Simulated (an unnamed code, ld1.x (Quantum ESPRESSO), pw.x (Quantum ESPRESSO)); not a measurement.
## niobium (Nb): does the TM potential hold in the solid?

```
Element                 : niobium (Nb)
Generator               : ld1.x (Quantum ESPRESSO) 7.5
Type                    : norm-conserving Troullier–Martins (Kleinman–Bylander form)
Functional              : PBE
Relativity              : scalar-relativistic
Frozen core             : [Kr]
Valence charge          : 5
Reference configuration : 4d4 5s1 5p0
Partial waves           : 5p (bound, empty): rc 3.50 bohr; 4d (bound): rc 2.20 bohr; 5s (bound): rc 3.10 bohr
Local potential         : the s channel
Core correction         : a·sin(br)/r model core, default radius (core density twice the valence density)
```

Crystal test: fcc Nb in pw.x 7.5, no spin, 13³ k-points, Fermi–Dirac smearing 0.01 Ry, cutoffs 50/200 Ry. The reference is all-electron LAPW (unnamed code) with the same functional, mesh and smearing; V0 and B0 come from Birch–Murnaghan fits to the pressures at five volumes. Errors are pseudo minus all-electron; Δ is the rms difference of the E(V) curves that follow from these fits, minima aligned, over ±6 % about the mean V0. Mesh and smearing are coarse, so the numbers serve the comparison and aren't converged zero-temperature values; the lattice is a test structure that the element need not adopt.

All-electron: a0 = 4.221 Å (V0 = 18.81 Å³/atom), B0 = 163.2 GPa.

Question: How far does the potential miss the all-electron equation of state?

Answer: mean pressure error (GPa): +6.47; a0 (Å): 4.273; a0 error (%): +1.21; B0 error (%): +0.2; Δ (meV/atom): 24.9. The largest radius (3.50 bohr) exceeds half the bond length (2.82 bohr), so the spheres overlap, which is one possible source of error among others. This is a poor potential for the solid. Atomic configuration tests: 1 of 7 tests not solved or not reliable.

| V (Å³/atom) | P all-electron (GPa) | P pseudo (GPa) |
| --- | --- | --- |
| 17.835 | 9.53 | 17.32 |
| 18.305 | 4.63 | 11.68 |
| 18.774 | 0.27 | 6.67 |
| 19.243 | -3.60 | 2.21 |
| 19.713 | -7.05 | -1.75 |

Question: At the middle volume, how do free energy and pressure move when the wave cutoff is lowered (ecutrho kept at four times it)?

Answer:

```tsv
cutoff (Ry)	shift of F (meV/atom)	shift of P (GPa)
22	+1250.6	-40.21
30	+109.6	-6.43
40	+1.6	-0.09
```

The run at the middle volume (84 k-points, 7 iterations) took about 6.8 s on one core of a shared host (AMD EPYC 7R43 64-Core Processor, 256 threads, 1004 GiB, load 140).
